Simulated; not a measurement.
A single layer of BP after relaxation (a trial structure of the honeycomb type):

```
B P
1.0
     3.20598    0.00000    0.00000
    -1.60299    2.77646    0.00000
     0.00000    0.00000   28.00000
B P
1 1
Cartesian
  0.0000 1.8510 14.0000
  1.6030 0.9255 14.0000
```

Level of theory: DFT PBE+D3(BJ), scalar-relativistic, plane waves, PAW. Cutoff 420 eV; k points 12×12×1 on the computed 2-atom cell (Γ-centred); Gaussian smearing, width 0.02 eV; no spin polarisation. No periodic images along c.

(1) What do its bands look like near the Fermi level?

Answers

(1) Path Γ–M–K–Γ, 16 steps a segment, one row in 4; levels in eV from the Fermi level, bands counted among those of the PAW valence electrons:

```tsv
k (1/Å)	point	band 2	band 3	band 4	band 5	band 6	band 7
0.000	Γ	-4.61	-2.10	-2.10	3.30	4.22	4.22
0.283		-4.35	-3.22	-2.53	3.54	3.89	4.71
0.566		-5.42	-3.60	-3.30	3.11	4.51	4.69
0.849		-7.59	-3.89	-2.42	2.36	2.60	5.91
1.131	M	-8.79	-4.10	-1.50	1.02	2.41	7.39
1.295		-8.74	-4.53	-1.42	1.01	3.00	7.45
1.458		-8.59	-5.46	-1.17	0.94	4.40	7.10
1.621		-8.42	-6.36	-0.77	0.72	6.04	6.23
1.785	K	-8.37	-6.74	-0.45	0.45	5.93	6.86
2.111		-7.65	-5.84	-1.73	1.81	5.71	6.68
2.438		-5.74	-4.25	-3.26	4.12	4.40	4.95
2.765		-4.27	-3.46	-2.74	3.64	4.06	4.81
3.091	Γ	-4.61	-2.10	-2.10	3.30	4.22	4.22
```

Band gap: 0.89 eV.

The PBE+D3(BJ) single point behind this (2 atoms in its input) took 2 min (wall time) on one thread (processor not recorded). The program was a development build.
